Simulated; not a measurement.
**Two states of GdSiRh**

```
CELL_PARAMETERS angstrom
4.24506 -0.07644 -0.03390
-0.07644 3.84410 -0.12602
-0.05350 -0.19889 6.49978
ATOMIC_POSITIONS crystal
Rh 0.74529 0.21556 0.98643
Rh 0.30894 0.76114 0.00058
Si 0.22901 0.23628 0.19500
Si 0.75932 0.73987 0.86561
Gd 0.24601 0.28434 0.69476
Gd 0.74172 0.68920 0.30552
```

The numbers come from plane-wave PAW DFT: PBE, 420 eV, 4×5×3 (shifted by 0, 0.5, 0.5 steps) k points, fermi-dirac occupations (width 0.1 eV). Nothing was relaxed.

State A: Gd5 down, Gd6 up (collinear spin). State B: Gd5 up, Gd6 up (collinear spin).

Q: Compare the two self-consistent states.

A: State B is lower by 3.0 meV an atom at zero smearing. So small a gap isn't resolved on this mesh where a state is a metal.

```tsv
state	free energy (meV/atom)	largest moment in a small sphere (μB)	net moment (μB/cell)	gap on mesh (eV)	pressure (GPa)	largest force (eV/Å)
A	3.3	6.91	0.11	metal	38.5	9.67
B	0.0	6.95	14.64	metal	38.5	9.65
```

Origin: a cell with some sites substituted, so it need not be a known compound. Caveats: the k mesh is coarse if the cell is a metal; atoms or cell far from equilibrium; f shells without a U or exact exchange are poorly placed.

Of two timed runs behind this (inputs of 6 atoms), the shorter took 2.1 min of wall time and the longer 2.2 min, on one thread (processor not recorded). The program was a development build.
